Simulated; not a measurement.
InGa₃N₄, ordered on the zincblende lattice (P-43m) with 8 atoms a cell, relaxed with r2SCAN. It is cubic, P-43m (No. 215); conventional cell a = 4.623 Å, 12.35 Å³ an atom. Ga is surrounded by 4 N at 1.97 Å; N is surrounded by 3 Ga at 1.97 Å and 1 In at 2.12 Å; In is surrounded by 4 N at 2.12 Å.

```xyz
8
Lattice="4.6230 0.0000 0.0000 0.0000 4.6230 0.0000 0.0000 0.0000 4.6230" Properties=species:S:1:pos:R:3 pbc="T T T"
Ga    2.3115    0.0000    0.0000
N     3.5343    1.0887    1.0887
Ga    0.0000    2.3115    0.0000
N     1.0887    3.5343    1.0887
Ga    0.0000    0.0000    2.3115
N     1.0887    1.0887    3.5343
In    2.3115    2.3115    2.3115
N     3.5343    3.5343    3.5343
```

The questions ask for values computed with an electronic-structure code on this geometry. Note: simulated data, non-magnetic, for a generated structure that need not be the stable one.

Given (6×6×6 mesh): The r2SCAN gap is direct at Γ: 1.37 eV.

Q: How does the gap change from r2SCAN to PBE (6×6×6)?

A: The PBE gap is direct at Γ: 1.01 eV. The gap differs by -0.36 eV from r2SCAN's.

Q: Estimate the gap with HSE06 on 4×4×4.

A: With HSE06 the gap is 2.14 eV and direct, at Γ. The gap differs by +0.77 eV from r2SCAN's.

Q: Estimate the gap with PBE0 on 4×4×4.

A: PBE0 gives a direct gap of 2.81 eV at Γ. The gap differs by +1.44 eV from r2SCAN's.

Q: Roughly how does the cost of the HSE06 run (4×4×4) compare with r2SCAN's (6×6×6)?

A: About 11 times as much (2.1 core-minutes against 11 core-seconds, on 4 threads of Intel(R) Xeon(R) 6975P-C (Granite Rapids), with other jobs on the host).

No spin-orbit coupling is included; it can move band edges with weight on the heavy atoms by tenths of an eV.

The meshes of the hybrids are coarse, so their gaps aren't converged to the digits shown.
